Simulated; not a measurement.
CdS with Na replacing Cd: Gradients around a point defect

Defect: Na replacing Cd, cell charge -1, 54 atoms; a supercell of CdS (zinc blende type, F-43m) built from a COD entry, with the ions relaxed around the defect (PBE).

```cif
data_NaCd26S27
_symmetry_space_group_name_H-M 'F-43m'
_symmetry_Int_Tables_number 216
_cell_length_a 17.4990
_cell_length_b 17.4990
_cell_length_c 17.4990
_cell_angle_alpha 90.000
_cell_angle_beta 90.000
_cell_angle_gamma 90.000
loop_
_atom_site_label
_atom_site_type_symbol
_atom_site_symmetry_multiplicity
_atom_site_Wyckoff_symbol
_atom_site_fract_x
_atom_site_fract_y
_atom_site_fract_z
Na Na 4 a 0.0000 0.0000 0.0000
Cd2 Cd 48 h 0.1660 0.9986 0.1660
Cd5 Cd 16 e 0.3330 0.8330 0.1670
Cd9 Cd 16 e 0.6666 0.6666 0.3334
Cd15 Cd 24 f 0.5000 0.6674 0.5000
S28 S 16 e 0.0854 0.9146 0.0854
S29 S 24 g 0.2500 0.9169 0.2500
S33 S 48 h 0.5836 0.7502 0.4164
S41 S 16 e 0.4167 0.5833 0.4167
S54 S 4 c 0.7500 0.2500 0.7500
```

One atom of each set is listed; the run and its k-mesh use a cell of 54 atoms with edges of 12.37, 12.37, 12.37 Å.

The numbers come from a DFT calculation (r2SCAN, plane waves and PAW, scalar-relativistic, 500 eV cutoff, Γ-centred 2×2×2 k-points, Fermi–Dirac smearing 0.01 eV, cell charge -1).

V_zz is the principal component of the electric field gradient with the largest magnitude, η = (V_xx − V_yy)/V_zz and C_Q = eQV_zz/h.

Moments used: Q(23Na) = 104.0 mb; Q(33S) = -69.40 mb. A dash for C_Q marks nuclei without such a moment.

Task: What gradients do the nuclei at and around the defect feel?

Result: The run is not spin-polarised.

```
site  atoms alike  distance (Å)  to the next image (Å)  V_zz (10²¹ V/m²)     η  C_Q (MHz)
  Na            1          0.00                  12.37              0.00     –          0
 S28            4          2.59                  10.37             -7.99  0.00       13.4
 Cd2           12          4.11                   8.27             -3.42  0.47          –
 S33           12          4.84                   8.63              0.40  0.62     -0.669
Cd15            6          5.82                   9.23             -0.64  0.82          –
 S29            6          6.36                   6.36             -0.93  0.29       1.56
 Cd9            4          7.14                   7.14              0.50  0.00          –
 Cd5            4          7.14                   7.14              0.79  0.00          –
 S41            4          7.58                   7.58             -0.12  0.00      0.194
 S54            1          7.58                   7.58              0.00     –          0
```

In the pure host every site is cubic and has no gradient, so all of these come from the defect and its images.

The impurity has 4 S at 2.59 Å.

The defect repeats with the cell of 54 atoms, so it feels its images. S29, Cd9, Cd5, S41 and S54 lie about as near to a second image as to the first, so V_zz and η there (zeros too) aren't those beside a lone defect. The relaxation keeps the site symmetry -43m of the start, so the impurity can't leave its site; a start off the site could end lower. A uniform background compensates the cell's charge. Without spin–orbit coupling (the program notes it for Cd) the gradients can shift by some per cent, and by up to a factor of two, as the program warns.

The run behind this (54 atoms in its input) took 1.7 min of wall time on 4 threads of Arm Neoverse V2, with a peak memory of 6.3 GiB. The command was `dft run input.yaml --threads 4 --pin off --max-ram 8192MiB --backend cpu --events-out ev --progress --plain --runs-dir out`. The machine was shared with other jobs. The program was a development build.
